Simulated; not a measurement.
All numbers below come from an electronic-structure code, DFT PBE, scalar-relativistic, plane waves, PAW. Settings: cutoff 420 eV, Γ-centred meshes spaced at most about 0.3 Å⁻¹, and about 0.25 Å⁻¹ or finer for metals (2π included), Gaussian smearing. Spin is collinear in cells that carry moments; the others ran without spin or lost their moments.

All energies are static (0 K, no zero-point motion).

Two forms of Yb4ScTl were relaxed alike.

A. (parallel moments up to 0.4 μB)

Space group P-6m2 (No. 187). a = 3.611 Å, b = 3.611 Å, c = 16.832 Å, α = 90.00°, β = 90.00°, γ = 120.00°
```tsv
atom	site	symmetry	x	y	z
Yb	2h	3m.	0.3333	0.6667	0.6623
Yb	2g	3m.	0.0000	0.0000	0.8471
Sc	1f	-6m2	0.6667	0.3333	0.5000
Tl	1e	-6m2	0.6667	0.3333	0.0000
```

B. (no moments)

Space group Pmmm (No. 47). a = 3.313 Å, b = 5.477 Å, c = 9.768 Å, α = 90.00°, β = 90.00°, γ = 90.00°
```
atom  site  symmetry       x       y       z
  Yb    2s       mm2  0.5000  0.0000  0.6675
  Yb    2t       mm2  0.5000  0.5000  0.1625
  Sc    1g       mmm  0.0000  0.5000  0.5000
  Tl    1a       mmm  0.0000  0.0000  0.0000
```

Question: Which is lower in energy, and by how much?

Answer: A is lower, by 51 meV/atom. A has space group P-6m2 (No. 187), 31.7 Å³/atom and no gap on its mesh; B has space group Pmmm (No. 47), 29.5 Å³/atom and no gap. Counting all near atoms (those within 1.25 times the shortest distance at each site), A has Yb 12, Sc 12, Tl 12 and B has Yb 11, Sc 14, Tl 14. Their magnetic states differ too, which can make part of the margin. The lower one is the more open, so pressure narrows the difference. Both come from invented guesses. The lowest form computed isn't among them: it has space group P-3m1 (No. 164), 31.6 Å³/atom and lies 15 meV/atom below the best shown.

Spin–orbit coupling, which can matter for Tl, is left out. The 4f shell of Yb is treated without a Hubbard U. The magnetic state reached may not be the lowest. Cells relaxed within their symmetry can be saddle points. Some candidate types were left out of the draw beforehand, so a known form may be missing.
